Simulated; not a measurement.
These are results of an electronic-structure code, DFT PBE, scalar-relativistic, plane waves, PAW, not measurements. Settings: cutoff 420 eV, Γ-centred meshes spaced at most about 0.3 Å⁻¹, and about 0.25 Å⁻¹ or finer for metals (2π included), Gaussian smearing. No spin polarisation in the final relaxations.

Temperature and zero-point effects are left out. All come from trial cells, and lower structures may exist.

Task: These unrelaxed guesses for HfB2W3 are each relaxed within their symmetry. Order them by the energy at which they end, lowest first.
1.

```
Hf B W
1.0
     4.11345    0.00000    0.00000
     0.00000    4.11345    0.00000
     0.00000    0.00000    5.85786
Hf B W
1 2 3
Cartesian
  0.0000 0.0000 2.9289
  0.0000 2.0567 1.5694
  2.0567 0.0000 4.2885
  2.0567 2.0567 0.0000
  0.0000 0.0000 0.0000
  2.0567 2.0567 2.9289
```

2.

```
Hf B W
1.0
     3.87639    0.00000    0.00000
    -1.93819    3.35705    0.00000
     0.00000    0.00000    6.57344
Hf B W
1 2 3
Direct
  0.00000 0.00000 0.50000
  0.33333 0.66667 0.80057
  0.66667 0.33333 0.19943
  0.33333 0.66667 0.14550
  0.66667 0.33333 0.85450
  0.00000 0.00000 0.00000
```

3.

```
Hf B W
1.0
     5.49601    0.00000    0.00000
    -2.74801    4.75968    0.00000
     0.00000    0.00000    3.14837
Hf B W
1 2 3
Direct
  0.00000 0.00000 0.00000
  0.33333 0.66667 0.00000
  0.66667 0.33333 0.00000
  0.50000 0.00000 0.50000
  0.50000 0.50000 0.50000
  0.00000 0.50000 0.50000
```

Result: 3 (ends in P6/mmm, 0 meV/atom), 1 (ends in P-4m2, 0.31 eV/atom), 2 (ends in P-3m1, 0.41 eV/atom).

These runs have no spin–orbit coupling, which can matter for Hf and W. Cells relaxed within their symmetry can be saddle points. Some candidate types were left out of the draw beforehand, so a known form may be missing.

Time and hardware: 3 of the runs behind this (PBE cell relaxation; inputs of 6 atoms) took 94 s to 2.8 min of wall time each, on one thread of Intel Xeon at 2.7 GHz. Launch command: `dft run input.yaml --threads 1 --pin off --max-ram 2560MiB --backend cpu --events-out ev --progress --plain --runs-dir out`. The hosts were shared, and the program was a development build.
